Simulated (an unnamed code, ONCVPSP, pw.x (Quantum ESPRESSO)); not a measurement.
# Equation-of-state test of one ONCV potential (neodymium)

* Element: Nd (Z = 60)
* Generator: ONCVPSP 4.0.1.1 (patched build)
* Type: optimised norm-conserving Vanderbilt (ONCV)
* Functional: PBE
* Relativity: scalar-relativistic
* Frozen core: [Kr] 4d10
* Valence charge: 14
* Reference configuration: 4f4 5s2 5p6 (charge +2)
* Partial waves: 5s: rc 2.50 bohr, ncon 4, nbas 9, qcut 5.8 1/bohr, 2 projectors, debl 1.8 Ha; 5p: rc 1.60 bohr, ncon 4, nbas 8, qcut 6 1/bohr, 2 projectors, debl 3.7 Ha; d scattering state at 0.38 Ha: rc 2.30 bohr, ncon 3, nbas 7, qcut 3.7 1/bohr, 2 projectors, debl 1 Ha; 4f: rc 1.70 bohr, ncon 4, nbas 9, qcut 11 1/bohr, 1 projector
* Local potential: polynomial inside 1.15 bohr (lpopt 5, dvloc0 6 Ha)
* Core correction: polynomial model core, fcfact 0.65

In the s channel the program set the typed energies aside and used -1.964, 0.050 Ha. In the d channel the program set the typed energies aside and used 0.050, 1.050 Ha.

Atomic tests: cutoffs needed: 48 Ha and 52 Ha (the cutoffs (Ha) at which the residual kinetic energy of the hardest occupied pseudo-wave falls to 1 and 0.1 mHa per electron); ghost test: ghosts flagged at negative energy: s at -3.2 eV; GHOST(+) flagged for p at 191.2 eV; a true bound ghost makes a file unfit for plane-wave use; configuration tests: 3 of 4 tests not solved or not reliable.

Crystal test: bcc Nd in pw.x 7.5, no spin, 13³ k-points, Fermi–Dirac smearing 0.01 Ry, cutoffs 125/500 Ry. The reference is all-electron LAPW (unnamed code) with the same functional, mesh and smearing; V0 and B0 come from Birch–Murnaghan fits to the pressures at five volumes. Errors are pseudo minus all-electron; Δ is the rms difference of the E(V) curves that follow from these fits, minima aligned, over ±6 % about the mean V0. Mesh and smearing are coarse, so the numbers serve the comparison and aren't converged zero-temperature values; the lattice is a test structure that the element need not adopt. Spin polarisation and strong correlation are left out, which matters for this element.

```json
{"V (Å³/atom)": "22.632", "P all-electron (GPa)": "0.77", "P pseudo (GPa)": "0.57"}
{"V (Å³/atom)": "23.227", "P all-electron (GPa)": "0.32", "P pseudo (GPa)": "0.05"}
{"V (Å³/atom)": "23.823", "P all-electron (GPa)": "-0.04", "P pseudo (GPa)": "-0.37"}
{"V (Å³/atom)": "24.419", "P all-electron (GPa)": "-0.34", "P pseudo (GPa)": "-0.74"}
{"V (Å³/atom)": "25.014", "P all-electron (GPa)": "-0.60", "P pseudo (GPa)": "-1.03"}
```

All-electron: a0 = 3.622 Å (V0 = 23.75 Å³/atom), B0 = 13.6 GPa.

Pseudopotential: mean pressure error (GPa): -0.33; a0 (Å): 3.598; a0 error (%): -0.65; B0 error (%): +31.9; Δ (meV/atom): 1.6. This is a poor potential for the solid. Note: ghosts flagged at negative energy: s at -3.2 eV; GHOST(+) flagged for p at 191.2 eV. A true bound ghost makes a file unfit for plane-wave use. Atomic configuration tests: 3 of 4 tests not solved or not reliable.

At the middle volume, how do free energy and pressure move when the wave cutoff is lowered (ecutrho kept at four times it)?

| cutoff (Ry) | shift of F (meV/atom) | shift of P (GPa) |
| --- | --- | --- |
| 56 | +18422.7 | -308.65 |
| 75 | +2587.7 | -119.42 |
| 100 | +31.9 | -3.21 |

The run at the middle volume (84 k-points, 21 iterations) took about 3.1 min on one core of a shared host (Neoverse-V1, 32 threads, 247 GiB, load 24).
